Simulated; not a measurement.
Level of theory: DFT PBE, scalar-relativistic, plane waves, PAW. All cells share a 420 eV cutoff and Γ-centred k meshes spaced at most about 0.3 Å⁻¹ (about 0.25 or finer for metals, 2π included). No spin polarisation.

Each guess is relaxed in cell and atoms at zero pressure, on a coarse mesh first where it starts far from rest and then on a converged one. The steps can't lower the symmetry of the start, but it can rise. Energies are static (0 K, no zero-point motion).

Two unrelaxed guesses for BeS2:

A.

```xyz
3
Lattice="-2.2482 2.2482 2.7147 2.2482 -2.2482 2.7147 2.2482 2.2482 -2.7147" Properties=species:S:1:pos:R:3 pbc="T T T"
Be    0.0000    0.0000    0.0000
S     0.0000    2.2482    0.0000
S     2.2482    0.0000    0.0000
```

B.

```xyz
3
Lattice="0.0000 2.9481 2.9481 2.9481 0.0000 2.9481 2.9481 2.9481 0.0000" Properties=species:S:1:pos:R:3 pbc="T T T"
Be    0.0000    0.0000    0.0000
S     1.4741    1.4741    1.4741
S     4.4222    4.4222    4.4222
```

Problem. Do they relax into the same structure? If not, which is lower?

Solution. No. A ends lower, by 118 meV/atom. A: I4/mmm at 18.3 Å³/atom → I4/mmm at 16.3 Å³/atom; B: Fm-3m at 17.1 Å³/atom → Fm-3m (fluorite type) at 15.3 Å³/atom. Counting S atoms around Be (those within 1.25 times the shortest such distance or 1.15 times the sum of covalent radii; the shortest distance is added where it is long for a bond), the end of A has Be 4 and the end of B has Be 8 from 2.5 Å. End of A. Conventional cell: a = 4.424 Å, c = 4.991 Å. Around Be lie 4 S at 2.21 Å; S is surrounded by 2 Be at 2.21 Å and 2 S at 2.50 Å. End of B. Conventional cell: a = 5.683 Å. Be has 8 S at 2.46 Å; around S lie 4 Be at 2.46 Å and 6 S at 2.84 Å.

Ends held by symmetry can be saddle points. Neither end is the lowest form computed: that has space group P-42_1m (No. 113) and lies 0.77 eV/atom below the better end. Even the lowest of the cells shown lies +0.19 eV/atom against the elements. Some types were kept out of the candidates beforehand, so the set may lack a known form.
